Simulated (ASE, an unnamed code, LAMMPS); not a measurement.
# Σ3 (112)[1-10] symmetric tilt boundary in a CdSe-HgSe solid solution (48 atoms): geometry optimisation, part 2 of 3

Wanted: the relaxed structure of Σ3 (112)[1-10] symmetric tilt boundary in a CdSe-HgSe solid solution (48 atoms) and its electronic structure.

unnamed code; Kohn-Sham DFT, PBEsol, PAW (set soft_2), plane waves.

The cell: 7 Hg, 24 Se and 17 Cd. The cell is under 6 Å thick along one periodic direction. The host structure and its lattice constant were typed by rule, without a check against the phase diagram. The levels lack spin–orbit coupling.

So far. Step 3 (Single point at the start): Neighbours are counted within 3.27 Å (Se-Cd), 2.95 Å (Se-Hg).

## (4) Cell and atoms relaxed

The cell is relaxed with the atoms, since the starting lattice needn't suit this functional.

Input file input.yaml:

```yaml
crystal:
  lattice:
    - [4.2973, 0.0, 0.0]
    - [0.0, 10.52619, 0.0]
    - [0.0, 0.0, 30.70584]
  atoms:
    [... the 48 atom lines of step 3 ...]
kpoints:
  mp_grid: { grid: [3, 1, 1] }
hamiltonian:
  xc: pbesol
scf:
  occupations: { method: fermi_dirac, width: 0.05 }
output:
  forces: true
relax:
  f_tol: 0.03
  max_steps: 67
  cell: {}
```

Command:

```console
$ dft run input.yaml --threads 4 --pin off --max-ram 8192MiB --backend cpu --events-out ev --progress --plain --runs-dir out
```

Numbers of over 12 decimals in the logs are rounded to 6 here.

The program printed:

```text
[...]
Crystal: 48 atoms, lattice volume = 1388.954 Å³
Basis set: ecut = 420 eV, 27115 PW (Γ), exchange–correlation on 60×144×432 points (8 copies of the dense FFT grid, shifted against one another)
Bands: 519, of which v1, the nominal top of the filled ones, is band 432 counted from 1 (431 counted from 0)
Symmetry: 2 space group operations
[...]
k-points: 2 of 3
[...]
SCF iter   1: F=—  HF=-365002.934012 eV  |F-HF|=—  |Δ(HF+E_count)|=         —  Δρ=5.08e-3  dr2=3.12e0  ethr=1.77e-3  ⟨swp⟩=5.0  Hψ=3324  notcnv=0  defer=95
[...]
SCF iter  14: F=-365002.773646 eV  HF=-365002.773646 eV  |F-HF|=6.23e-8  |Δ(HF+E_count)|=   1.16e-8  Δρ=1.44e-6  dr2=8.94e-8  ethr=1.16e-11  ⟨swp⟩=2.0  Hψ=3007  notcnv=0
SCF 1 converged in 14 iterations: F = -365002.773646 eV  dr2 = 8.94e-8
[...]
relax step   1: F+E_penalty+E_count = -365002.77364634 eV  Δ(F+E_penalty+E_count) = +0.000e0 eV  max|allowed force component| = 9.739e-1 eV/Å  Δτ_max = 0.0000 Å  P = +0.215 GPa  Ω = 1388.954 Å³  (14 SCF iters, dr2 threshold 1.00e-7 eV, accepted)
[... from here on, the SCF cycles and remarks between the steps are left out ...]
relax step   2: F+E_penalty+E_count = -365003.40362754 eV  Δ(F+E_penalty+E_count) = -6.300e-1 eV  max|allowed force component| = 4.917e-1 eV/Å  Δτ_max = 0.1948 Å  P = +0.047 GPa  Ω = 1393.934 Å³  energy of the carried Pulay correction = -7.592e-4 eV  (10 SCF iters, dr2 threshold 4.80e-6 eV, accepted)
relax step   3: F+E_penalty+E_count = -365003.66593296 eV  Δ(F+E_penalty+E_count) = -2.623e-1 eV  max|allowed force component| = 3.656e-1 eV/Å  Δτ_max = 0.1983 Å  P = -0.038 GPa  Ω = 1398.604 Å³  energy of the carried Pulay correction = -1.469e-3 eV  (10 SCF iters, dr2 threshold 4.80e-6 eV, accepted)
relax step   4: F+E_penalty+E_count = -365003.80602532 eV  Δ(F+E_penalty+E_count) = -1.401e-1 eV  max|allowed force component| = 2.297e-1 eV/Å  Δτ_max = 0.2000 Å  P = -0.053 GPa  Ω = 1402.317 Å³  energy of the carried Pulay correction = -2.031e-3 eV  (10 SCF iters, dr2 threshold 4.80e-6 eV, accepted)
relax step   5: F+E_penalty+E_count = -365003.90064837 eV  Δ(F+E_penalty+E_count) = -9.462e-2 eV  max|allowed force component| = 1.101e-1 eV/Å  Δτ_max = 0.1927 Å  P = -0.015 GPa  Ω = 1402.754 Å³  energy of the carried Pulay correction = -2.097e-3 eV  (11 SCF iters, dr2 threshold 3.30e-6 eV, accepted)
relax step   6: F+E_penalty+E_count = -365003.92291040 eV  Δ(F+E_penalty+E_count) = -2.226e-2 eV  max|allowed force component| = 6.249e-2 eV/Å  Δτ_max = 0.1322 Å  P = -0.031 GPa  Ω = 1404.145 Å³  energy of the carried Pulay correction = -2.307e-3 eV  (12 SCF iters, dr2 threshold 7.57e-7 eV, accepted)
relax step   7: F+E_penalty+E_count = -365003.92607337 eV  Δ(F+E_penalty+E_count) = -3.163e-3 eV  max|allowed force component| = 2.330e-2 eV/Å  Δτ_max = 0.0273 Å  P = -0.000 GPa  Ω = 1403.235 Å³  energy of the carried Pulay correction = -2.170e-3 eV  (11 SCF iters, dr2 threshold 2.44e-7 eV, accepted)
relax step   8: F+E_penalty+E_count = -365003.92736180 eV  Δ(F+E_penalty+E_count) = -1.288e-3 eV  max|allowed force component| = 1.419e-2 eV/Å  Δτ_max = 0.0356 Å  P = +0.002 GPa  Ω = 1402.988 Å³  energy of the carried Pulay correction = -2.133e-3 eV  (15 SCF iters, accepted)
relax step   9: F+E_penalty+E_count = -365003.92902324 eV  Δ(F+E_penalty+E_count) = -1.661e-3 eV  max|allowed force component| = 1.420e-2 eV/Å  Δτ_max = 0.0000 Å  P = +0.002 GPa  Ω = 1402.988 Å³  stress off target by 6.22e-3 GPa  SCF on the basis re-selected at this cell (its energy is not comparable with the rows above)  (10 SCF iters)
basis re-selected at this cell: Δ(F+E_penalty+E_count) = -1.661e-3 eV, ΔP = -0.001 GPa vs the last step (what re-selecting the basis moved, of the pressure what is left beyond the Pulay correction that the steps carried, after the strain that the cell walked since its last selection, [...]
SCF converged after 10 iterations
Free energy (F): -365003.929023 eV
[...]
Internal energy: -365003.854206 eV  (E = F + TS)
E sigma→0 (E₀):  -365003.891614 eV
Entropy (-TS):   -0.074818 eV (-1.559 meV/atom)
Fermi energy:    7.660212 eV
[...]
--- Forces (eV/Å), atoms counted from 1 ---
  atom   1  Hg    -0.00000000    -0.00646482     0.00105361
  atom   2  Se     0.00000000     0.00175203    -0.00143754
  atom   3  Hg     0.00000000     0.00506806     0.01414823
  atom   4  Se    -0.00000000    -0.00737564    -0.01420388
  atom   5  Hg    -0.00000000     0.00347365    -0.00570561
  atom   6  Se     0.00000000     0.00029180     0.00178912
  atom   7  Cd    -0.00000000    -0.00512584    -0.00146102
  atom   8  Se     0.00000000     0.00224616     0.00336427
  atom   9  Cd     0.00000000    -0.00095872     0.00904778
  atom  10  Se    -0.00000000    -0.00340875    -0.00264056
  atom  11  Cd     0.00000000     0.00414838     0.00082135
  atom  12  Se    -0.00000000    -0.00318095     0.00038663
  atom  13  Hg     0.00000000     0.00346450    -0.00082668
  atom  14  Se    -0.00000000    -0.00168357    -0.00094772
[...]
atom  47  Hg    -0.00000000    -0.00155712     0.00057365
  atom  48  Se     0.00000000     0.00211171    -0.00042632
  max |Σ_I F_I| component: 7.98e-6 eV/Å
--- Stress (GPa, compression-positive) ---
       -0.001597       0.000000      -0.000000
        0.000000       0.004385      -0.002678
       -0.000000      -0.002678       0.002300
  P = ⅓ Tr σ = 0.0017 GPa (0.017 kbar)
--- Relaxed structure (8 steps of the walk, 8 accepted, 1 SCFs on fresh bases) ---
  F+E_penalty+E_count = -365003.92902324 eV   max|allowed force component| = 1.420e-2 eV/Å   (the final SCF, on the basis selected at the relaxed cell)
  cell:  # Å, volume = 1402.9882 Å³
    - [4.362613, 0.0, 0.0]
    - [0.0, 10.501653, -0.00274541]
    - [0.0, -0.0080086, 30.623140]
  atoms:
    - { symbol: Hg, position: [0.50041, 0.593322, 0.031427] }
    - { symbol: Se, position: [0.50041, 0.670872, 0.112760] }
    - { symbol: Hg, position: [0.00041, 0.878157, 1.003232] }
    - { symbol: Se, position: [0.00041, 0.0085168, 0.073131] }
[...]
- { symbol: Se, position: [0.50041, 0.976087, 0.943578] }
```

Run time: 3.5 min. Hardware: 4 threads of AMD EPYC 9R45, shared host; peak memory 5 GiB.

Relaxation path:

```
step  energy less that of the first step (eV)  largest force component (eV/Å)  pressure (GPa)  volume (Å³)
   1                                   0.0000                          0.9739            0.22      1388.95
   2                                  -0.6300                          0.4917            0.05      1393.93
   3                                  -0.8923                          0.3656           -0.04      1398.60
   4                                  -1.0324                          0.2297           -0.05      1402.32
   5                                  -1.1270                          0.1101           -0.01      1402.75
   6                                  -1.1493                          0.0625           -0.03      1404.14
   7                                  -1.1524                          0.0233            0.00      1403.23
   8                                  -1.1537                          0.0142            0.00      1402.99
  9*                                  -1.1554                          0.0142            0.00      1402.99
```

Relaxation steps marked * repeat the geometry before them on a plane-wave basis chosen anew for their cell, so energy and pressure can jump there.

The run keeps the 2 symmetry operations that it works with, so distortions that break them were not tested.

```
     cell as run  before   after  change
           a (Å)   4.297   4.363  +1.5 %
           b (Å)  10.526  10.502  -0.2 %
           c (Å)  30.706  30.623  -0.3 %
           α (°)   90.00   90.03  +0.0 %
volume (Å³/atom)   28.94   29.23  +1.0 %
```

The atoms that moved most (Å, as changes of fractional coordinates times the final cell):

```
atom     dx      dy      dz  length
Cd27  0.000  -0.262   0.740   0.785
Cd19  0.000  -0.274  -0.731   0.781
 Hg3  0.000  -0.400   0.128   0.420
Hg47  0.000   0.300  -0.105   0.318
Se20  0.000  -0.258  -0.177   0.312
Se48  0.000  -0.189   0.156   0.245
 Hg5  0.000   0.073  -0.223   0.235
Cd21  0.000   0.197   0.077   0.212
```

The relaxation changed the energy by -24.1 meV/atom, and atoms moved by 0.22 Å r.m.s., 0.79 Å at most.

## (5) Structure statistics after relaxation

Bonds before and after, by the cutoffs listed below:

```
 pair  bonds before  bonds after  mean before (Å)  mean after (Å)  spread before (Å)  spread after (Å)
Se-Cd            66           66            2.650           2.644              0.071             0.054
Se-Hg            26           26            2.637           2.657              0.029             0.053
```

Density 6.17 g/cm³, 29.23 Å³ an atom.

Pair distribution functions g(r), in bins of 0.2 Å:

```
r (Å)  total  Se-Se  Se-Cd  Se-Hg  Cd-Cd  Cd-Hg  Hg-Hg
 2.50   0.96   0.00   2.08   1.54   0.00   0.00   0.00
 2.70   5.29   0.00  10.51  10.71   0.00   0.00   0.00
 2.90   0.18   0.22   0.34   0.00   0.00   0.00   0.00
 3.10   0.11   0.00   0.00   0.72   0.00   0.00   0.00
 3.30   0.09   0.18   0.00   0.00   0.00   0.41   0.00
 3.50   0.00   0.00   0.00   0.00   0.00   0.00   0.00
 3.70   0.21   0.00   0.00   0.00   0.56   1.31   0.00
 3.90   0.07   0.00   0.00   0.00   0.00   0.00   3.12
 4.10   0.82   1.71   0.08   0.19   1.11   1.40   2.62
 4.30   4.62   9.26   0.07   0.00  12.01   4.83  13.30
 4.50   1.33   2.81   0.47   0.48   1.55   1.63   1.17
 4.70   0.44   0.18   0.31   0.31   0.18   2.15   0.00
 4.90   0.98   0.00   2.04   1.65   0.00   0.19   0.00
 5.10   2.83   0.00   5.78   5.38   0.00   0.00   0.00
 5.30   0.75   0.14   1.28   1.79   0.00   0.00   0.00
 5.50   0.27   0.33   0.27   0.23   0.00   0.62   0.00
 5.70   0.25   0.24   0.25   0.00   0.36   0.56   0.00
 5.90   0.43   0.61   0.12   0.48   0.22   1.35   0.00
 6.10   0.81   1.41   0.14   0.54   1.55   1.25   0.00
 6.30   0.78   1.28   0.41   0.33   1.18   0.93   1.18
 6.50   0.93   0.23   1.67   1.33   0.18   0.66   0.00
 6.70   1.61   0.04   3.20   2.81   0.17   0.20   0.51
 6.90   0.41   0.08   0.67   0.56   0.49   0.10   0.00
 7.10   0.33   0.46   0.13   0.20   0.46   0.75   0.00
 7.30   1.05   1.73   0.10   0.68   1.52   2.37   2.13
 7.50   2.33   4.59   0.44   0.12   5.08   2.83   3.66
 7.70   1.41   2.04   0.81   1.18   1.44   2.21   1.57
 7.90   1.24   0.34   2.19   1.75   0.37   0.31   2.19
```

Bonds by pair of elements; cutoffs follow the first minimum of g(r), held within bounds set by covalent radii, and pairs that aren't listed don't count as bonded:

```
pair A-B  cutoff (Å)  bonds  mean length (Å)  spread (Å)  shortest (Å)  B about A  A about B
   Se-Cd        3.18     66             2.64       0.054          2.52       2.75       3.88
   Se-Hg        2.95     26             2.66       0.053          2.53       1.08       3.71
```

How many atoms have how many bonded neighbours:

```
element  mean  2  3   4  5
     Cd  3.88  0  3  13  1
     Hg  3.71  1  0   6  0
     Se  3.83  0  4  20  0
```

Bond angles (no mean is given where the spread exceeds 20°):

```
   angle  count  mean (°)  spread (°)
Se-Cd-Se     97       110         9.7
Cd-Se-Cd     73       109         4.8
Cd-Se-Hg     44       110         9.1
Se-Hg-Se     37       110           7
Hg-Se-Hg     15       106         5.7
```

Bond length by coordination (bonds to H left out):

```
element  coordination  atoms  mean bond length (Å)
     Cd             3      3                  2.58
     Cd             4     13                  2.65
     Cd             5      1                  2.76
     Hg             2      1                  2.54
     Hg             4      6                  2.67
     Se             3      4                  2.63
     Se             4     20                  2.65
```

Rings of the network by King's shortest-path rule, up to 12 atoms, one path for each pair of neighbours; H, halogens, alkali and alkaline-earth atoms are left out, and the last column divides by all other atoms, bonded or not:

```
ring size (atoms)  rings  per network atom
                4      1             0.021
                6     76              1.58
                8      7             0.146
               10      5             0.104
```

With the cutoffs above, 76 % of Cd atoms have 4, 86 % of Hg atoms have 4 and 83 % of Se atoms have 4 bonded neighbours. The Se-Cd-Se angle averages 110° with a spread of 10°. Rings of 6 atoms are the most common (85 % of those counted); sizes run from 4 to 10.

(Part 2 of 3 ends here.)

[Logs are printed without paths, hosts, clocks, repeated set-up lines and the standing remarks that a program may print on its own settings, such as how far it seeks lower states.]

[Hosts, paths, dates, database ids (printed as entryN), source tags and the programs' standing remarks are cut or masked in the printed files.]
